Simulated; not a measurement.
## Co started on a Si site in β-Si3N4, 42 atoms, charge 0

The calculation used an electronic-structure code, DFT, PBEsol, PAW, plane waves.

Command:

```sh
dft run in.yaml --threads 7 --pin off --max-ram 13300MiB --runs-dir r --events-out ev --progress --plain
```

The input less its lattice and atoms (starting moments on atoms near the defect: 3 μB in all):

```yaml
crystal:
  symmetry: { detect: false }
kpoints:
  mp_grid: { grid: [1, 1, 1], shift: [0.25, 0.25, 0.25] }
hamiltonian:
  xc: pbesol
magnetization:
  spin_polarized: true
scf:
  occupations: { method: fermi_dirac, width: 0.01 }
relax:
  f_tol: 0.03
  max_steps: 80
  escape_saddle: false
  adjacent_minimum: "off"
output:
  forces: true
  eigenvalues: true
  populations: true
```

Start:

```
Si Co N
1.0
     7.62472    0.00000    0.00000
    -3.81236    6.60320    0.00000
     0.00000    0.00000    8.73130
Si Co N
17 1 24
Direct
  0.17392 0.76301 0.08329
  0.17089 0.76523 0.41807
  0.17474 0.76727 0.74869
  0.23221 0.40396 0.08363
  0.23351 0.40243 0.75320
  0.59096 0.82221 0.08479
  0.59589 0.82627 0.41676
  0.59274 0.82441 0.75146
  0.81928 0.22961 0.24689
  0.82055 0.22640 0.58046
  0.82376 0.23497 0.91749
  0.76999 0.59466 0.24590
  0.76584 0.59346 0.58668
  0.76699 0.59075 0.91809
  0.41003 0.17440 0.24853
  0.40629 0.17694 0.58363
  0.40768 0.16941 0.92050
  0.23053 0.40573 0.41779
  0.33177 0.66644 0.08108
  0.33111 0.66267 0.41665
  0.33671 0.66434 0.75443
  0.66682 0.33672 0.25237
  0.67304 0.33514 0.58561
  0.66759 0.33561 0.91775
  0.33038 0.02880 0.08168
  0.33058 0.02839 0.41898
  0.33281 0.03099 0.75143
  0.97271 0.30359 0.08151
  0.97202 0.30042 0.41827
  0.97091 0.30109 0.74952
  0.70116 0.66628 0.08131
  0.69763 0.66804 0.41673
  0.70259 0.67122 0.74733
  0.67326 0.97125 0.25080
  0.66839 0.97376 0.58571
  0.66929 0.96330 0.91712
  0.02944 0.69712 0.25348
  0.03184 0.70158 0.58355
  0.02544 0.69439 0.91844
  0.30264 0.32969 0.24896
  0.30141 0.33013 0.58313
  0.29914 0.32801 0.91639
```

Steps:

```csv
step,energy less the first (eV),largest force component (eV/Å)
start,0.000,3.249
1,-0.689,1.929
2,-0.853,1.476
3,-1.049,0.554
4,-1.086,0.130
5,-1.087,0.070
6,-1.089,0.010
```

A structure on the way, about -0.85 eV from the start:

```
Si Co N
1.0
     7.62472    0.00000    0.00000
    -3.81236    6.60320    0.00000
     0.00000    0.00000    8.73130
Si Co N
17 1 24
Direct
  0.17000 0.76381 0.08413
  0.16482 0.76784 0.41731
  0.17084 0.76413 0.75020
  0.23348 0.40568 0.08213
  0.23312 0.40570 0.75203
  0.59308 0.82628 0.08348
  0.59567 0.82710 0.41760
  0.59302 0.82613 0.75094
  0.83407 0.23722 0.25090
  0.83446 0.23745 0.58282
  0.82657 0.23148 0.91681
  0.76086 0.58894 0.24973
  0.76181 0.58875 0.58422
  0.76566 0.59123 0.91670
  0.41036 0.16915 0.24804
  0.41084 0.16937 0.58558
  0.40525 0.17307 0.91660
  0.26153 0.42027 0.41677
  0.33252 0.66518 0.08538
  0.33508 0.68409 0.41841
  0.33190 0.66509 0.75008
  0.66805 0.33031 0.24585
  0.66774 0.33028 0.58708
  0.66561 0.33101 0.91676
  0.33057 0.02443 0.08229
  0.32677 0.02955 0.41665
  0.33041 0.02506 0.75159
  0.97258 0.30055 0.08219
  0.96878 0.31011 0.41683
  0.97226 0.30067 0.75194
  0.69606 0.66774 0.08281
  0.67667 0.65000 0.41714
  0.69511 0.66681 0.75150
  0.67624 0.97123 0.24948
  0.67532 0.97092 0.58526
  0.67004 0.96983 0.91744
  0.02308 0.69868 0.25015
  0.02324 0.69846 0.58439
  0.02698 0.69695 0.91700
  0.30775 0.32654 0.24048
  0.30595 0.32472 0.59406
  0.30029 0.32828 0.91733
```

End:

```
Si Co N
1.0
     7.62472    0.00000    0.00000
    -3.81236    6.60320    0.00000
     0.00000    0.00000    8.73130
Si Co N
17 1 24
Direct
  0.17193 0.76375 0.08363
  0.16864 0.76621 0.41726
  0.17203 0.76410 0.75061
  0.23192 0.40417 0.08228
  0.23265 0.40481 0.75201
  0.59262 0.82524 0.08358
  0.59785 0.82901 0.41738
  0.59302 0.82569 0.75076
  0.82730 0.23420 0.24918
  0.82810 0.23470 0.58461
  0.82608 0.23202 0.91690
  0.76575 0.59254 0.24989
  0.76582 0.59275 0.58429
  0.76583 0.59186 0.91703
  0.40883 0.17012 0.24871
  0.40930 0.17058 0.58512
  0.40565 0.17193 0.91699
  0.23767 0.40588 0.41703
  0.33244 0.66414 0.08473
  0.33490 0.67402 0.41821
  0.33265 0.66462 0.74998
  0.66714 0.33346 0.24895
  0.66769 0.33371 0.58499
  0.66612 0.33211 0.91689
  0.33225 0.02516 0.08249
  0.33142 0.02837 0.41699
  0.33246 0.02560 0.75129
  0.97095 0.30034 0.08285
  0.96469 0.30569 0.41664
  0.97149 0.30059 0.75115
  0.69795 0.66884 0.08342
  0.69912 0.66980 0.41709
  0.69820 0.66922 0.75083
  0.67160 0.97089 0.24914
  0.67229 0.97146 0.58523
  0.66902 0.96931 0.91723
  0.02721 0.69979 0.24978
  0.02717 0.69993 0.58452
  0.02751 0.69694 0.91707
  0.30382 0.32362 0.24062
  0.30580 0.32546 0.59362
  0.29961 0.32747 0.91714
```

The calculation finished and met its thresholds.

Time: 34 s of wall time on 7 threads of a Neoverse-V2 processor, on a host shared with other runs; peak host memory 1.2 GiB.

Task: How much energy did the relaxation gain, and which atom moved most?

Result: 1.09 eV in 6 steps, from a start with small random displacements; atom 41 (N) moved 0.11 Å, the median atom 0.04 Å (drift of the whole cell removed).

The moment started at 3 μB and ended at 3.0 μB; no other spin state is shown. The one k point has no symmetry partners, which can distort the end along one axis.
